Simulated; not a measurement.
## Surface bands of Si(111)-(1x1)-Ag, H3 site, H below

Wanted: the surface levels of Si(111)-(1x1)-Ag, H3 site, H below, and its levels against the vacuum.

Program: an electronic-structure code. Level of theory: plane-wave DFT, PBE, built-in PAW, in the first sound run; inputs show where later runs differ. Results are calculated unless marked as measured.

## 1. The starting structure

The cell holds 12 atoms: 1 H, 10 Si and 1 Ag. Cell: a = 3.840 Å, b = 3.840 Å, c = 34.324 Å, α = 90.0°, β = 90.0°, γ = 120.0°. Vacuum lies along c.

## 2. Relaxation

The structure is relaxed first, because levels and dipoles at a surface follow the positions of the outer atoms.

input.yaml reads:

```yaml
crystal:
  lattice:
    - [3.83958982, 0.0, 0.0]
    - [-1.91979491, 3.32518233, 0.0]
    - [0.0, 0.0, 34.3238008372]
  atoms:
    - { symbol: H, position: [0.0, 0.0, 0.2622087234] }
    - { symbol: Si, position: [0.0, 0.0, 0.3059101773] }
    - { symbol: Si, position: [0.66666667, 0.33333333, 0.3287442741] }
    - { symbol: Si, position: [0.66666667, 0.33333333, 0.3972465645] }
    - { symbol: Si, position: [0.33333333, 0.66666667, 0.4200806612] }
    - { symbol: Si, position: [0.33333333, 0.66666667, 0.4885829516] }
    - { symbol: Si, position: [0.0, 0.0, 0.5114170484] }
    - { symbol: Si, position: [0.0, 0.0, 0.5799193388] }
    - { symbol: Si, position: [0.66666667, 0.33333333, 0.6027534355] }
    - { symbol: Si, position: [0.66666667, 0.33333333, 0.6712557259] }
    - { symbol: Si, position: [0.33333333, 0.66666667, 0.6940898227] }
    - { symbol: Ag, position: [0.0, 0.0, 0.7377912766] }
kpoints:
  mp_grid: { grid: [12, 12, 1] }
hamiltonian:
  xc: pbe
scf:
  occupations: { method: fermi_dirac, width: 0.1 }
  convergence: { dr2_threshold: 1.0e-08 }
efield:
  axis: 3
  dipole_correction: true
  ramp_position: 0.97
  ramp_width: 0.06
relax:
  f_tol: 0.01
  max_steps: 60
  constraints: [{ sites: [1, 2, 3, 4] }]
output:
  write_potential: true
  write_density: true
  volumetric_format: npy
```

Command:

```bash
> dft run input.yaml --threads 4 --pin off --max-ram 6144MiB --backend cpu --events-out ev --progress --plain --runs-dir out
```

Numbers of over 12 decimals in the logs are rounded to 6 here.

Output:

```text
Engine: dft, aarch64-unknown-linux-gnu
Pseudopotentials: kind: paw
Pseudopotential: H, paw, valence charge 1, recommended cutoff 420 eV (normal), H.paw
Pseudopotential: Si, paw, valence charge 4, recommended cutoff 420 eV (normal), Si.paw
Pseudopotential: Ag, paw, valence charge 19, recommended cutoff 420 eV (normal), Ag.paw
Functional definition: PBE
  parameter kappa = 0.804
  parameter beta = 0.066725
  exchange = pbe_x(kappa = kappa, mu = beta*pi^2/3)
  correlation = pbe_c(beta = beta)
Crystal: 12 atoms, lattice volume = 438.224 Å³
Basis set: ecut = 420 eV, 8539 PW (Γ), exchange–correlation on 54×54×480 points (8 copies of the dense FFT grid, shifted against one another)
Bands: 42, of which v1, the nominal top of the filled ones, is band 30 counted from 1 (29 counted from 0)
Symmetry: 6 space group operations
Space group: P3m1 (ITA 156), of the structure as read, at distance tolerance 7.6e-5 Å
k-points: 19 of 144 (time reversal used)
Non-local potential: H, projectors of the file, l = 0: 2, l = 1: 1
Non-local potential: Si, projectors of the file, l = 0: 2, l = 1: 2, l = 2: 2
Non-local potential: Ag, projectors of the file, l = 0: 3, l = 1: 2, l = 2: 2, l = 3: 1
PAW form: soft (Blöchl's): semilocal exchange-correlation on the pseudo side does not see the compensation charge
PAW one-centre angular grid: H, 110 points (default); XC on 64 Gauss nodes
PAW one-centre angular grid: Si, 110 points (default); XC on 64 Gauss nodes
PAW one-centre angular grid: Ag, 590 points (default); XC on 64 Gauss nodes
Initial density: superposition of atomic densities (neutral atoms: chi_scale 0, normalization atom), corrected by the library's trained network
Initial wavefunctions: pseudopotential atomic-orbital guess
Functional: x = pbe(κ = 0.804, μ = 0.219515), c = pbe(β = 0.066725)
SCF iter   1: F=—  HF=-13963.177307 eV  |F-HF|=—  |Δ(HF+E_count)|=         —  Δρ=1.79e-3  dr2=1.39e-1  ethr=1.77e-3  p=-0.012 e·Å  D=-4.96e-3 V/Å  ΔV_dip=0.17 eV  dr2_dipole=9.87e-2  V_vac-E_F(+/−)=4.01/3.84 eV  ⟨swp⟩=11.3  Hψ=4879  notcnv=0  defer=2
efield: sawtooth ramp at fractional position 0.9700 (set: `efield.ramp_position`, or a place that a band, a saddle search or an elastic batch's reference lends), width 0.0600; the density the first Hamiltonian is built on has a dipole p = -0.012 e·Å; the dipole correction subtracts the counter field D = -4.96e-3 V/Å, which shifts the + side's vacuum level by +0.17 eV against the − side's; the planar-averaged density in the ramp window peaks in size at 1.9e-5 e/Å³
preconditioner: auto → Resta (q_TF=auto, 1.959 Å⁻¹)  ε∞=3.8  [insulator: Δε(μ)=0.609 eV  Ē_g=7.709 eV  σ=0.100 eV  W_gap=0.91  n_scr=50 (ndim 8)  ℏωp=12.8 eV  f_vac=0.452  D(μ)=0.08/eV (n_scr^D=0)  ε∞_Penn≈3.8  vacuum switching on, ρ_ref=4.3e-3 e/Å³]
SCF iter   2: F=—  HF=-13963.170345 eV  |F-HF|=—  |Δ(HF+E_count)|=   6.96e-3  Δρ=1.26e-3  dr2=1.74e-1  ethr=2.32e-4  p=0.078 e·Å  D=3.22e-2 V/Å  ΔV_dip=-1.10 eV  dr2_dipole=1.22e-1  V_vac-E_F(+/−)=3.60/4.71 eV  ⟨swp⟩=4.1  Hψ=1268  notcnv=0  defer=20
preconditioner: auto → LDOS  [metal: Δε(μ)=0.136 eV  Ē_g=7.782 eV  σ=0.100 eV  W_gap=0.33  n_scr=50 (ndim 8)  ℏωp=12.8 eV  f_vac=0.452  D(μ)=0.45/eV (n_scr^D=4)  β→1.0]
SCF iter   3: F=—  HF=-13963.159905 eV  |F-HF|=—  |Δ(HF+E_count)|=   1.04e-2  Δρ=8.44e-4  dr2=1.83e-2  ethr=2.32e-4  p=0.058 e·Å  D=2.40e-2 V/Å  ΔV_dip=-0.83 eV  dr2_dipole=6.44e-3  V_vac-E_F(+/−)=3.88/4.70 eV  ⟨swp⟩=2.8  Hψ=909  notcnv=0  defer=20
SCF iter   4: F=—  HF=-13963.156832 eV  |F-HF|=—  |Δ(HF+E_count)|=   3.07e-3  Δρ=3.54e-4  dr2=1.29e-3  ethr=3.04e-5  p=0.038 e·Å  D=1.56e-2 V/Å  ΔV_dip=-0.54 eV  dr2_dipole=2.05e-4  V_vac-E_F(+/−)=3.90/4.44 eV  ⟨swp⟩=1.6  Hψ=1052  notcnv=0  defer=17
SCF iter   5: F=—  HF=-13963.157102 eV  |F-HF|=—  |Δ(HF+E_count)|=   2.70e-4  Δρ=1.36e-4  dr2=1.24e-3  ethr=2.15e-6  p=0.041 e·Å  D=1.70e-2 V/Å  ΔV_dip=-0.58 eV  dr2_dipole=2.46e-5  V_vac-E_F(+/−)=3.94/4.52 eV  ⟨swp⟩=2.0  Hψ=1053  notcnv=0  defer=17
SCF iter   6: F=—  HF=-13963.157033 eV  |F-HF|=—  |Δ(HF+E_count)|=   6.90e-5  Δρ=7.33e-5  dr2=1.77e-4  ethr=2.06e-6  p=0.041 e·Å  D=1.70e-2 V/Å  ΔV_dip=-0.58 eV  dr2_dipole=4.62e-5  V_vac-E_F(+/−)=3.92/4.50 eV  ⟨swp⟩=1.9  Hψ=818  notcnv=0  defer=17
SCF iter   7: F=—  HF=-13963.157041 eV  |F-HF|=—  |Δ(HF+E_count)|=   8.33e-6  Δρ=2.87e-5  dr2=9.12e-6  ethr=2.94e-7  p=0.040 e·Å  D=1.66e-2 V/Å  ΔV_dip=-0.57 eV  dr2_dipole=5.33e-7  V_vac-E_F(+/−)=3.93/4.50 eV  ⟨swp⟩=1.9  Hψ=862  notcnv=0  defer=17
SCF iter   8: F=—  HF=-13963.157201 eV  |F-HF|=—  |Δ(HF+E_count)|=   1.60e-4  Δρ=1.36e-5  dr2=2.07e-6  ethr=1.52e-8  p=0.040 e·Å  D=1.66e-2 V/Å  ΔV_dip=-0.57 eV  dr2_dipole=2.31e-7  V_vac-E_F(+/−)=3.93/4.50 eV  ⟨swp⟩=2.1  Hψ=1216  notcnv=0  defer=19
SCF iter   9: F=—  HF=-13963.157202 eV  |F-HF|=—  |Δ(HF+E_count)|=   7.67e-7  Δρ=6.39e-6  dr2=3.57e-7  ethr=3.44e-9  p=0.040 e·Å  D=1.66e-2 V/Å  ΔV_dip=-0.57 eV  dr2_dipole=3.96e-8  V_vac-E_F(+/−)=3.93/4.50 eV  ⟨swp⟩=2.6  Hψ=1174  notcnv=0  defer=19
SCF iter  10: F=—  HF=-13963.157202 eV  |F-HF|=—  |Δ(HF+E_count)|=   1.12e-7  Δρ=3.35e-6  dr2=7.04e-8  ethr=5.95e-10  p=0.040 e·Å  D=1.66e-2 V/Å  ΔV_dip=-0.57 eV  dr2_dipole=8.64e-10  V_vac-E_F(+/−)=3.93/4.50 eV  ⟨swp⟩=2.1  Hψ=991  notcnv=0  defer=19
SCF iter  11: F=-13963.157202 eV  HF=-13963.157202 eV  |F-HF|=9.43e-9  |Δ(HF+E_count)|=   4.06e-8  Δρ=1.46e-6  dr2=7.88e-9  ethr=1.67e-11  p=0.040 e·Å  D=1.66e-2 V/Å  ΔV_dip=-0.57 eV  dr2_dipole=3.00e-10  V_vac-E_F(+/−)=3.93/4.50 eV  ⟨swp⟩=8.2  Hψ=5516  notcnv=0
SCF 1 converged in 11 iterations: F = -13963.157202 eV  dr2 = 7.88e-9
  greatest PAW one-centre occupation: 1.000 electrons in one spin orbital (limit 2), on the Ag atom at site 11 (counted from 0), in its partial waves of l = 0
relax step   1: F+E_penalty+E_count = -13963.15720219 eV  Δ(F+E_penalty+E_count) = +0.000e0 eV  max|allowed force component| = 4.688e-1 eV/Å  Δτ_max = 0.0000 Å  (11 SCF iters, accepted)
Initial density: handed on by an earlier stage of this run
Initial wavefunctions: those handed on with the density
iter 1 solved again at ethr=9.71e-5 eV; its pass at ethr=3.10e-3 eV (dr2=5.83e-2 eV) is discarded
SCF iter   1: F=—  HF=-13963.217800 eV  |F-HF|=—  |Δ(HF+E_count)|=         —  Δρ=3.16e-3  dr2=7.79e-2  ethr=9.71e-5  p=0.040 e·Å  D=1.66e-2 V/Å  ΔV_dip=-0.57 eV  dr2_dipole=4.02e-3  V_vac-E_F(+/−)=3.96/4.52 eV  ⟨swp⟩=1.5  Hψ=3320  notcnv=0  defer=23
[...]
SCF iter  10: F=-13963.206968 eV  HF=-13963.206968 eV  |F-HF|=2.05e-9  |Δ(HF+E_count)|=   3.27e-9  Δρ=6.50e-7  dr2=3.73e-9  ethr=1.67e-11  p=0.045 e·Å  D=1.87e-2 V/Å  ΔV_dip=-0.64 eV  dr2_dipole=9.93e-11  V_vac-E_F(+/−)=3.83/4.47 eV  ⟨swp⟩=9.3  Hψ=4972  notcnv=0
SCF 3 converged in 10 iterations: F = -13963.206968 eV  dr2 = 3.73e-9
relax step   3: F+E_penalty+E_count = -13963.20696833 eV  Δ(F+E_penalty+E_count) = -2.151e-3 eV  max|allowed force component| = 3.508e-2 eV/Å  Δτ_max = 0.0483 Å  (10 SCF iters, accepted)
SCF iter   1: F=—  HF=-13963.207042 eV  |F-HF|=—  |Δ(HF+E_count)|=         —  Δρ=1.56e-4  dr2=1.58e-4  ethr=1.60e-6  p=0.045 e·Å  D=1.87e-2 V/Å  ΔV_dip=-0.64 eV  dr2_dipole=8.53e-6  V_vac-E_F(+/−)=3.83/4.47 eV  ⟨swp⟩=2.3  Hψ=1605  notcnv=0  defer=26
efield: sawtooth ramp at fractional position 0.9700 (set: `efield.ramp_position`, or a place that a band, a saddle search or an elastic batch's reference lends), width 0.0600; the density the first Hamiltonian is built on has a dipole p = 0.045 e·Å; the dipole correction subtracts the counter field D = 1.87e-2 V/Å, which shifts the + side's vacuum level by -0.64 eV against the − side's; the planar-averaged density in the ramp window peaks in size at 9.2e-7 e/Å³
preconditioner: auto → LDOS  [insulator: Δε(μ)=0.313 eV  Ē_g=7.684 eV  σ=0.100 eV  W_gap=0.65  n_scr=50 (ndim 8)  ℏωp=12.8 eV  f_vac=0.444  D(μ)=0.23/eV (n_scr^D=2)  ε∞_Penn≈3.8  β→1.0]
SCF iter   2: F=—  HF=-13963.207123 eV  |F-HF|=—  |Δ(HF+E_count)|=   8.11e-5  Δρ=1.35e-4  dr2=9.44e-4  ethr=2.64e-7  p=0.045 e·Å  D=1.84e-2 V/Å  ΔV_dip=-0.63 eV  dr2_dipole=4.60e-5  V_vac-E_F(+/−)=3.84/4.48 eV  ⟨swp⟩=2.4  Hψ=1527  notcnv=0  defer=26  recentre
SCF iter   3: F=—  HF=-13963.207034 eV  |F-HF|=—  |Δ(HF+E_count)|=   8.90e-5  Δρ=4.88e-5  dr2=1.95e-4  ethr=2.64e-7  p=0.045 e·Å  D=1.85e-2 V/Å  ΔV_dip=-0.63 eV  dr2_dipole=1.10e-6  V_vac-E_F(+/−)=3.82/4.46 eV  ⟨swp⟩=2.1  Hψ=1149  notcnv=0  defer=26
SCF iter   4: F=—  HF=-13963.207018 eV  |F-HF|=—  |Δ(HF+E_count)|=   1.60e-5  Δρ=2.54e-5  dr2=1.29e-5  ethr=2.64e-7  p=0.045 e·Å  D=1.88e-2 V/Å  ΔV_dip=-0.64 eV  dr2_dipole=2.51e-6  V_vac-E_F(+/−)=3.83/4.47 eV  ⟨swp⟩=1.8  Hψ=845  notcnv=0  defer=26
SCF iter   5: F=—  HF=-13963.207038 eV  |F-HF|=—  |Δ(HF+E_count)|=   1.95e-5  Δρ=8.36e-6  dr2=1.71e-6  ethr=2.16e-8  p=0.045 e·Å  D=1.86e-2 V/Å  ΔV_dip=-0.64 eV  dr2_dipole=2.83e-7  V_vac-E_F(+/−)=3.83/4.47 eV  ⟨swp⟩=2.0  Hψ=990  notcnv=0  defer=26
SCF iter   6: F=—  HF=-13963.207086 eV  |F-HF|=—  |Δ(HF+E_count)|=   4.78e-5  Δρ=2.68e-6  dr2=5.14e-8  ethr=2.85e-9  p=0.045 e·Å  D=1.86e-2 V/Å  ΔV_dip=-0.64 eV  dr2_dipole=4.04e-9  V_vac-E_F(+/−)=3.83/4.47 eV  ⟨swp⟩=2.1  Hψ=1108  notcnv=0  defer=26
SCF iter   7: F=—  HF=-13963.207086 eV  |F-HF|=—  |Δ(HF+E_count)|=  1.69e-10  Δρ=1.45e-6  dr2=1.63e-8  ethr=8.56e-11  p=0.045 e·Å  D=1.86e-2 V/Å  ΔV_dip=-0.64 eV  dr2_dipole=5.38e-12  V_vac-E_F(+/−)=3.83/4.47 eV  ⟨swp⟩=2.2  Hψ=1237  notcnv=0  defer=26
SCF iter   8: F=-13963.207086 eV  HF=-13963.207086 eV  |F-HF|=6.91e-10  |Δ(HF+E_count)|=  8.64e-10  Δρ=7.00e-7  dr2=1.42e-9  ethr=1.67e-11  p=0.045 e·Å  D=1.86e-2 V/Å  ΔV_dip=-0.64 eV  dr2_dipole=1.83e-11  V_vac-E_F(+/−)=3.83/4.47 eV  ⟨swp⟩=8.7  Hψ=4676  notcnv=0
SCF 4 converged in 8 iterations: F = -13963.207086 eV  dr2 = 1.42e-9
relax step   4: F+E_penalty+E_count = -13963.20708551 eV  Δ(F+E_penalty+E_count) = -1.172e-4 eV  max|allowed force component| = 1.885e-3 eV/Å  Δτ_max = 0.0048 Å  (8 SCF iters, accepted)
NSCF: frozen V_eff on 19 k-points
the band table was solved once a step of the walk had ended and its energy, with any forces and stress, was formed, with the checks that follow a solve (4606 applications of the Hamiltonian). They found nothing against the state; the energy, forces and stress were not computed again (output.eigenvalues in the input reference)
WARN: The output density's exchange-correlation potential varies sharply where the density is thin. Do not read a vacuum level from v_tot or v_xc, or from such a field of the output density. On a cell that repeats whose density bears no net charge and no dipole along the vacuum's axis use v_es (v_loc + v_h of the components); under efield.dipole_correction with no amplitude use v_es + v_field, which holds any externa [...]
SCF converged after 8 iterations
Free energy (F): -13963.207086 eV
Harris-Foulkes:  -13963.207086 eV  (|F-HF|=6.91e-10)
Internal energy: -13963.197463 eV  (E = F + TS)
E sigma→0 (E₀):  -13963.202274 eV
Entropy (-TS):   -0.009623 eV (-0.802 meV/atom)
Fermi energy:    1.536539 eV
Dipole field:    D = 0.018617 V/Å  (p = 0.045086 e·Å, saw-weighted, corrected)
Work function:   Φ+ = 3.8303 eV   Φ− = 4.4693 eV
Levels:          The Fermi level and band energies are counted from a zero that moves with the ramp; work functions are not
--- Per-component energies (eV) ---
  E_band       = -681.484091
  E_kinetic    = 942.509310
  E_local      = -35205.511530  (includes V_loc(G=0)·N_el)
  E_nonlocal   = 341.974368
  E_hartree    = 17196.086804
  E_xc         = -743.283070
  E_vxc        = -710.487951  (∫ρ·V_xc dr)
  E_paw        = -9031.727859  (= ΣΔE_a)
  E_vpaw       = -439.291504  (= ΣTr[D̂ρ^β])
  E_aug_tail   = -0.000839  (compensation charges beyond the density's cutoff)
  E_efield     = 0.000420  (sawtooth field / dipole correction)
  E_vefield    = -2.849753  (∫n·V_field dr)
  E_ewald      = 12536.754934
  E_smearing   = -0.009623  (= −TS)
  E_closure    = -0.000000  (closes the sum)
  Σ components = -13963.207086   (vs F -13963.207086, Δ=0.00e0)
--- Forces (eV/Å), atoms counted from 1 ---
  atom   1  H      0.00000000     0.00000000     0.00000483
  atom   2  Si     0.00000000    -0.00000000     0.06516120
  atom   3  Si     0.00000000     0.00000000    -0.18019099
  atom   4  Si     0.00000000    -0.00000000    -0.02928290
  atom   5  Si    -0.00000000     0.00000000     0.14371153
  atom   6  Si     0.00000000    -0.00000000    -0.00172511
  atom   7  Si    -0.00000000     0.00000000     0.00188522
  atom   8  Si     0.00000000    -0.00000000    -0.00116340
  atom   9  Si     0.00000000     0.00000000     0.00029006
  atom  10  Si     0.00000000    -0.00000000     0.00143371
  atom  11  Si     0.00000000     0.00000000     0.00058313
  atom  12  Ag     0.00000000    -0.00000000    -0.00076903
  max |Σ_I F_I| component: 6.17e-5 eV/Å
--- Band table (eV; the first three rows and the last of 19) ---
  k-point 0: bands = [... 26 lower, 1.1475, 1.1475, 1.3832, 1.3832, 2.7899, 3.0402, 3.2472, 3.5433, ... 8 higher]
  k-point 1: bands = [... 26 lower, 0.7118, 0.8682, 1.0289, 1.2760, 2.8267, 3.5420, 3.7221, 3.8066, ... 8 higher]
  k-point 2: bands = [... 26 lower, 0.3586, 0.6739, 0.7252, 0.9950, 2.8773, 3.2922, 3.4749, 3.6490, ... 8 higher]
  k-point 18: bands = [... 26 lower, -1.0551, -1.0201, -0.8178, 0.7876, 2.1723, 3.1088, 3.4777, 3.5839, ... 8 higher]
--- Relaxed structure (4 steps of the walk, 4 accepted, 0 SCFs on fresh bases) ---
  F+E_penalty+E_count = -13963.20708551 eV   max|allowed force component| = 1.885e-3 eV/Å
  atoms:
    - { symbol: H, position: [-2.972443685240268e-17, 9.203319007326739e-18, 0.262082] }
    - { symbol: Si, position: [-2.9554548432830617e-17, 9.251858555775899e-18, 0.3059101773] }
    - { symbol: Si, position: [0.666667, 0.333333, 0.3287442741] }
    - { symbol: Si, position: [0.666667, 0.333333, 0.3972465645] }
    - { symbol: Si, position: [0.333333, 0.666667, 0.4200806612] }
    - { symbol: Si, position: [0.333333, 0.666667, 0.489073] }
    - { symbol: Si, position: [-2.822828494854016e-17, 9.630790979858886e-18, 0.512409] }
    - { symbol: Si, position: [-2.758425735225391e-17, 9.814798864512101e-18, 0.581393] }
    - { symbol: Si, position: [0.666667, 0.333333, 0.604586] }
    - { symbol: Si, position: [0.666667, 0.333333, 0.673752] }
    - { symbol: Si, position: [0.333333, 0.666667, 0.699578] }
    - { symbol: Ag, position: [-2.0424462654482614e-17, 1.1860454492446758e-17, 0.744620] }
```

Run time: 39 s. Hardware: 4 threads of Arm Neoverse V1, shared host; peak memory 0.93 GiB.

Relaxation path:

```csv
step,energy less that of the first step (eV),largest force component (eV/Å)
1,0.0000,0.4688
2,-0.0476,0.0650
3,-0.0498,0.0351
4,-0.0499,0.0019
```

The run keeps the 6 symmetry operations that it works with, so distortions that break them were not tested.

The atoms that moved most (Å):

```csv
atom,dx,dy,dz,length
Ag12,0.000,0.000,0.234,0.234
Si11,0.000,0.000,0.188,0.188
Si10,0.000,0.000,0.086,0.086
Si9,0.000,0.000,0.063,0.063
Si8,0.000,0.000,0.051,0.051
Si7,0.000,0.000,0.034,0.034
Si6,0.000,0.000,0.017,0.017
```

Numbers from this step:

| Property | Result |
| --- | --- |
| energy at zero smearing | -13963.2023 eV |
| dipole along the normal | 0.04509 e·Å |
| step between the vacuum levels | -0.6390 eV |

The relaxation took 4 steps and lowered the energy by 0.050 eV; the largest force on the free atoms ends at 0.0019 eV/Å.

The gap is 0.31 eV.

(Part 1 of 3 ends here.)

[Logs are printed without paths, hosts, clocks, repeated set-up lines and the standing remarks that a program may print on its own settings, such as how far it seeks lower states.]

[Hosts, paths, dates, database ids (printed as entryN), source tags and the programs' standing remarks are cut or masked in the printed files.]

[Maps of the electrostatic potential energy from the program leave out the sawtooth potential of an applied field or a dipole correction, so their vacuum need not be flat; planar profiles and work functions include it.]
